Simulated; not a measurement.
Zincblende LaN, relaxed with r2SCAN in a plane-wave code: space group F-43m (No. 216), cubic; conventional cell a = 5.605 Å, 22.01 Å³ an atom. La is surrounded by 4 N at 2.43 Å; N is surrounded by 4 La at 2.43 Å. The cell was then strained (x, y and z are the cube axes), with the atoms relaxed again; stress is positive in compression. These are computed values for a spin-unpolarised cell that may be hypothetical; none is a measurement.

- Uniaxial -0.87 % along x, other directions held: r2SCAN's stress changes by +0.88 GPa along the strain and +0.75 GPa across it.
- Epitaxial strain of -0.65 % in the (001) plane: the free normal strain is +1.05 % and the in-plane stress changes by +0.33 GPa.

**Estimate C₁₁, C₁₂ and the bulk modulus from the uniaxial step.** With compression positive, C₁₁ ≈ −Δσ∥/ε = (-0.88)/(-0.0087) = 101 GPa and C₁₂ ≈ (-0.75)/(-0.0087) = 86 GPa; B = (C₁₁ + 2C₁₂)/3 = 91 GPa. A one-sided step carries third-order terms: it reads high by some per cent.

**What do the film's normal strain and stress say about the elastic constants?** ε⊥/ε∥ = (+0.0105)/(-0.0065) = -1.62, which linear elasticity sets to −2C₁₂/C₁₁ = -1.70 from the uniaxial step. The biaxial modulus is M = −Δσ/ε∥ = 51 GPa (C₁₁ + C₁₂ − 2C₁₂²/C₁₁ = 40 GPa).

**How much elastic energy does the film store, with 22.01 Å³ an atom?** u = M ε∥² = −Δσ ε∥ = -0.33 × (-0.0065) = 0.0021 GPa, and 1 GPa Å³ is 6.2415 meV: 0.29 meV an atom. The total energies of the two runs differ by 0.29 meV an atom.

Run times: 7 timed runs behind this (inputs of 2 atoms) took 1.9 to 13 s of wall time each (median 5.3 s), on 2 to 4 threads of Arm Neoverse V1 (where recorded). Among them: r2SCAN single point (3 runs), 3.5 to 5.3 s each on 2 to 4 threads; r2SCAN relaxation, 8.4 s on 2 threads. The times give a sense of scale, and aren't a controlled comparison. Some hosts were shared with other jobs. The program was a development build.
